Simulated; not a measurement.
All numbers below come from DFT PBE, scalar-relativistic, plane waves, PAW. Cutoff 420 eV, Γ-centred meshes of about 0.25 Å⁻¹ or finer for metals and 0.3 Å⁻¹ for insulators (2π included), Gaussian smearing. No spin polarisation.

All energies are static (0 K, no zero-point motion).

Compare these two cells of ZrPd2Se5, each relaxed at this level.

A.

```xyz
8
Lattice="3.7650 0.0000 0.0000 -1.8825 3.2606 0.0000 0.0000 0.0000 15.7488" Properties=species:S:1:pos:R:3 pbc="T T T"
Zr    0.0000    0.0000    0.0000
Pd    0.0000    2.1737    6.2357
Pd    1.8825    1.0869    9.5131
Se    1.8825    1.0869    5.0208
Se    0.0000    2.1737   10.7280
Se    0.0000    0.0000    7.8744
Se    0.0000    2.1737    1.6001
Se    1.8825    1.0869   14.1487
```

B.

```xyz
16
Lattice="2.6121 -6.3333 0.0000 2.6121 6.3333 0.0000 0.0000 0.0000 12.2019" Properties=species:S:1:pos:R:3 pbc="T T T"
Zr    2.6121    3.7134    3.0505
Zr    2.6121   -3.7134    9.1514
Pd    2.6121   -4.4988    5.3820
Pd    2.6121   -4.4988    0.7190
Pd    2.6121    4.4988    6.8199
Pd    2.6121    4.4988   11.4829
Se    2.6121    5.7497    4.6240
Se    2.6121    2.3346    5.4950
Se    2.6121    5.7497    1.4770
Se    2.6121    2.3346    0.6059
Se    2.6121   -5.7497    7.5779
Se    2.6121   -2.3346    6.7068
Se    2.6121   -5.7497   10.7249
Se    2.6121   -2.3346   11.5960
Se    2.6121    3.3356    9.1514
Se    2.6121   -3.3356    3.0505
```

Question: Which is lower in energy, and by how much?

Answer: A is lower, by 85 meV/atom. A has space group P-3m1 (No. 164), 24.2 Å³/atom and no gap on its mesh; B has space group Cmcm (No. 63), 25.2 Å³/atom and no gap. Counting Se atoms around Pd and Zr (those within 1.25 times the shortest such distance or 1.15 times the sum of covalent radii, 1.27 where that leaves under three; a plus sign parts nearer from farther groups), A has Zr 6, Pd 3+3 and B has Zr 6, Pd 6. Both come from trial cells of a structure search.

No dispersion correction is applied, so the spacing and binding between layers, chains or molecules are poorly described (P-3m1), and this can change margins and order among such cells. Trial moments fell under 0.15 μB along the way in P-3m1; another start might hold them. With atoms moved at random, A came back. B had no clear such test and can be a saddle point.

Wall times, where recorded: PBE single point (2 runs, 8 atoms), 13 s each on one thread of Intel Xeon 6975P-C (Granite Rapids); PBE cell relaxation (2 runs, 8 to 16 atoms), 1.7 to 8 min each on one thread of Intel Xeon 6975P-C (Granite Rapids); PBE phonon run, 11 min on 3 threads of Intel Xeon Platinum 8259CL (Skylake/Cascade Lake). Launch command of the longest: `dft run input.yaml --threads 3 --pin off --max-ram 7680MiB --backend cpu --events-out ev --progress --plain --runs-dir out`. The times give a sense of scale, and aren't a controlled comparison. The hosts were shared, so the times are rough. The program was a development build.
